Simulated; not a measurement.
## HfH₂: reading a single point

```
Hf H
1.0
     0.00000    2.43992    2.43992
     2.43992    0.00000    2.43992
     2.43992    2.43992    0.00000
Hf H
1 2
Direct
  0.00000 0.00000 0.00000
  0.25000 0.25000 0.25000
  0.75000 0.75000 0.75000
```

Single point with r2SCAN, spin-orbit coupling. Cutoff 500 eV, PAW datasets, 11×11×11 Γ-centred k mesh, fermi-dirac filling (width 0.1 eV).

The state carries no moments; the state need not be the lowest.

- At the Fermi level: It is a metal, with about 0.96 states/eV a cell as the mean within 0.25 eV of the Fermi level, mostly Hf d (98 %).
- Charges: Bader charges in e: Hf +1.66, H -0.83. In the mean Hf gives up most and H takes most.
- Forces: The forces vanish by the symmetry of the sites.
- Stress: The pressure is -13.9 GPa (compression positive), so with the atoms held at these fractions the cell would first shrink.
- Formation energy: -0.48 eV an atom against the elements' usual phases (free molecules for gases, crystals otherwise, with no correction for O₂ or N₂), so it is bound against them; other compounds may still compete. Relaxing would lower it.

Origin: a known structure type with other elements, at an estimated volume, so it need not be a known compound.

Cost: the run behind this (3 atoms in its input) took 25 s (wall time) on 2 threads (processor not recorded). The program was a development build.
